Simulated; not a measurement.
# Sr3Ta2O: competing structures

The calculation used an electronic-structure code, DFT PBE, scalar-relativistic, plane waves, PAW. Settings: cutoff 420 eV, Γ-centred meshes spaced at most about 0.3 Å⁻¹, and about 0.25 Å⁻¹ or finer for metals (2π included), Gaussian smearing. No spin polarisation.

Energies over the elements count from the elements' standard structures at the same level (O₂ as a molecule), with no fitted energy shifts.

These are static total energies at zero pressure. Larger cells and other orderings weren't all tried, so the list isn't exhaustive. The k mesh leaves some 4 meV/atom of noise in the energy of each metallic cell. Spin–orbit coupling, which can matter for Ta, is left out.

Invented guesses were relaxed alike, and ends that match in structure were merged. ΔE counts from the first row. Coordination counts Sr or Ta atoms around O (for each partner element, those within 1.25 times its shortest distance or 1.15 times the sum of covalent radii, where it is the nearest in units of that sum or under 1.3; a plus sign parts groups by distance over the sum of covalent radii). The ends were matched against large subsets of the Crystallography Open Database and the Materials Project, so a missing match doesn't prove that a structure is unreported.

```csv
#,reached from,type and space group,atoms,Å³/atom,coordination,ΔE (meV/atom),gap on mesh (eV),in databases
1,Zr2P3S type (P4mm),P4mm (No. 99),6,27.8,O 1+4,0,0.00,no match
2,random cell,P6/mmm (No. 191),6,46.4,O 2,334,0.00,no match
3,CeAl2Ag3 type (Cmmm),Cmmm (No. 65),6,33.7,O 4,337,0.00,no match
4,Eu2Si3Au type (P-6m2),P-6m2 (No. 187),6,26.6,O 5,686,0.00,no match
```

The lowest: Space group P4mm (No. 99), tetragonal, a = 4.179 Å, c = 9.553 Å. Sr on a site of symmetry 2mm has 4 Sr at 2.95 Å, 2 Ta at 3.27 Å, 2 Ta at 3.88 Å and 4 Sr at 4.18 Å; around Sr on a site of symmetry 4mm lie 4 O at 2.98 Å, 1 Ta at 3.04 Å, 4 Ta at 3.73 Å and 4 Sr at 4.18 Å; Ta on its first site has 1 O at 1.88 Å, 4 Ta at 3.05 Å and 8 Sr at 3.73–3.88 Å; Ta on its second site is surrounded by 1 Sr at 3.04 Å, 4 Ta at 3.05 Å and 4 Sr at 3.27 Å; O is surrounded by 1 Ta at 1.88 Å and 4 Sr at 2.98 Å. Its energy over the elements is +0.17 eV/atom. A positive value: parting into the elements would lower its energy. An observed structure of this formula, if there is one, may be missing.

```
CELL_PARAMETERS angstrom
4.17856 0.00000 0.00000
0.00000 4.17856 0.00000
0.00000 0.00000 9.55254
ATOMIC_POSITIONS crystal
Sr 0.50000 0.00000 0.78745
Sr 0.00000 0.50000 0.78745
Sr 0.00000 0.00000 0.20663
Ta 0.50000 0.50000 0.44512
Ta 0.00000 0.00000 0.52476
O 0.50000 0.50000 0.24860
```

The second: Space group P6/mmm (No. 191), hexagonal, a = 7.200 Å, c = 6.204 Å. Sr has 4 Sr at 3.60 Å, 4 Ta at 3.80 Å and 4 O at 4.75 Å; around Ta lie 1 O at 1.90 Å, 1 Ta at 2.41 Å, 6 Sr at 3.80 Å and 1 Ta at 3.80 Å; O is surrounded by 2 Ta at 1.90 Å, 2 Ta at 4.31 Å and 12 Sr at 4.75 Å. Counting Sr or Ta atoms around O, the first has O 1+4 and the second has O 2. Cells relaxed within their symmetry can be saddle points. Some types were kept out of the candidates beforehand, so the set may lack a known form.
